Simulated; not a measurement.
BeSe (zincblende), relaxed with r2SCAN. Space group F-43m (No. 216), cubic; conventional cell a = 5.162 Å, 17.19 Å³ an atom. Be is surrounded by 4 Se at 2.24 Å; Se is surrounded by 4 Be at 2.24 Å.

The axes x, y and z are those of this cell:
```xyz
2
Lattice="0.0000 2.5810 2.5810 2.5810 0.0000 2.5810 2.5810 2.5810 0.0000" Properties=species:S:1:pos:R:3 pbc="T T T"
Be    0.0000    0.0000    0.0000
Se    1.2905    1.2905    1.2905
```

Unstrained: The PBE gap is indirect, 2.656 eV (Γ to X), below the direct gap of 4.289 eV at Γ. With r2SCAN the valence top lies at Γ and the conduction bottom at X, 3.125 eV higher; the smallest vertical gap, at Γ, is 5.036 eV. With HSE06 the valence top lies at Γ and the conduction bottom at X, 3.489 eV higher; the smallest vertical gap, at Γ, is 5.375 eV. Meshes: PBE 8×8×8, r2SCAN 8×8×8, HSE06 6×6×6. Strains are changes of length per length. After each strain the atoms were relaxed again with r2SCAN within the symmetry that the strain leaves, so tilts or polar shifts that break it weren't tested; points keep the names that they have in the unstrained zone. Calculated for a static, non-magnetic cell.

Problem. One strain changed the r2SCAN stress by xx +16.48, yy +16.48, zz +16.48 GPa (compression positive) and the gap by -0.377 eV (PBE), -0.375 eV (r2SCAN), -0.392 eV (HSE06). Which kind of strain was it, and roughly how large?

Solution. Isotropic -5.0 % on every length. The pattern of the stress gives the kind; the size needs the stiffness, so it is an estimate.

Problem. Estimate what uniaxial -0.5 % along x, other directions held does to the gap.

Solution. PBE: the gap goes from 2.656 to 2.604 eV (-0.052 eV); with r2SCAN the top three valence levels at Γ, degenerate before, become 1+2 from the top over 28 meV. r2SCAN: the gap goes from 3.125 to 3.072 eV (-0.053 eV). HSE06: the gap goes from 3.489 to 3.436 eV (-0.053 eV). The r2SCAN energy rises by 0.2 meV an atom.

Problem. Estimate what uniaxial -4.0 % along z, other directions held does to the gap.

Solution. PBE: the gap goes from 2.656 to 2.240 eV (-0.416 eV); with r2SCAN the top three valence levels at Γ, degenerate before, become 1+2 from the top over 217 meV. r2SCAN: the gap goes from 3.125 to 2.697 eV (-0.428 eV). HSE06: the gap goes from 3.489 to 3.057 eV (-0.432 eV). The r2SCAN energy rises by 11.9 meV an atom.

Problem. One strain changed the r2SCAN stress by xx +2.55, yy +2.55, zz +2.55 GPa (compression positive) and the gap by -0.066 eV (PBE), -0.065 eV (r2SCAN), -0.068 eV (HSE06). Which kind of strain was it, and roughly how large?

Solution. Isotropic -1.0 % on every length. The pattern of the stress gives the kind; the size needs the stiffness, so it is an estimate.

Problem. One strain changed the r2SCAN stress by xx -0.71, yy -0.71, zz +0.01 GPa (compression positive) and the gap by -0.060 eV (PBE), -0.063 eV (r2SCAN), -0.061 eV (HSE06). Which kind of strain was it, and roughly how large?

Solution. Epitaxial +0.5 % in the xy plane, free normal strain -0.40 %. The pattern of the stress gives the kind; the size needs the stiffness, so it is an estimate.

The runs are scalar-relativistic, without spin-orbit coupling.

The meshes of the hybrids are coarse, so their gaps aren't converged to the digits shown.

The splittings at Γ are without spin-orbit coupling, which regroups them where it is of like size or larger.

Wall times with 2 atoms in the input: PBE single point (6 runs), 2.6 to 5.1 s each; r2SCAN single point (6 runs), 4.6 to 12 s each; HSE06 single point (6 runs), 1.7 to 2.8 min each. They ran on 2 threads (processor not recorded). Launch command: `dft run input.yaml --threads 2 --pin off --max-ram 2211MiB --backend cpu --events-out ev --progress --plain --runs-dir out`. This isn't a like-for-like benchmark. The program was a development build.
